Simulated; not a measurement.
Method: DFT PBE, scalar-relativistic, plane waves, PAW. Settings: cutoff 420 eV, Γ-centred meshes spaced at most about 0.3 Å⁻¹, and about 0.25 Å⁻¹ or finer for metals (2π included), Gaussian smearing. No spin polarisation in the final relaxations.

These are static total energies at zero pressure.

Two forms of ScAl2 were relaxed alike.

A.

```
CELL_PARAMETERS angstrom
-2.45251 2.45251 2.87115
2.45251 -2.45251 2.87115
2.45251 2.45251 -2.87115
ATOMIC_POSITIONS crystal
Sc 0.00000 0.00000 0.00000
Al 0.75000 0.25000 0.50000
Al 0.25000 0.75000 0.50000
```

B.

```
CELL_PARAMETERS angstrom
0.00000 3.24955 3.24955
3.24955 0.00000 3.24955
3.24955 3.24955 0.00000
ATOMIC_POSITIONS crystal
Sc 0.00000 0.00000 0.00000
Al 0.25000 0.25000 0.25000
Al 0.75000 0.75000 0.75000
```

**Question.** Which would you expect to be lower, and how large is the difference?

**Answer.** They are level within the accuracy (4 meV/atom apart, with A the lower in these runs). A has space group I4/mmm (No. 139), 23.0 Å³/atom and no gap on its mesh; B has the fluorite type, space group Fm-3m (No. 225), 22.9 Å³/atom and no gap. Counting all near atoms (those within 1.25 times the shortest distance at each site; a plus sign parts nearer from farther groups), A has Sc 8, Al 6+4 and B has Sc 8, Al 4+6. Even the lower one lies +0.18 eV/atom against the reference forms of the elements (uncorrected), so neither is stable at this level. In A, Sc has 8 Al at 2.84 Å; around Al lie 4 Sc at 2.84 Å, 2 Al at 2.87 Å and 4 Al at 3.47 Å. In B, Sc is surrounded by 8 Al at 2.81 Å; Al has 4 Sc at 2.81 Å and 6 Al at 3.25 Å. Both come from invented guesses. A third cell relaxed alike, in Fd-3m, lies 0.66 eV/atom below the lower of the two.

For metals, differences of a few meV/atom aren't resolved. Cells relaxed within their symmetry can be saddle points.

Time and hardware: 3 of the runs behind this (PBE cell relaxation; inputs of 3 to 6 atoms) took 5.8 to 47 s of wall time each, on one thread of Intel Xeon 6975P-C (Granite Rapids). Launch command: `dft run input.yaml --threads 1 --pin off --max-ram 2560MiB --backend cpu --events-out ev --progress --plain --runs-dir out`. The hosts were shared, and the program was a development build.
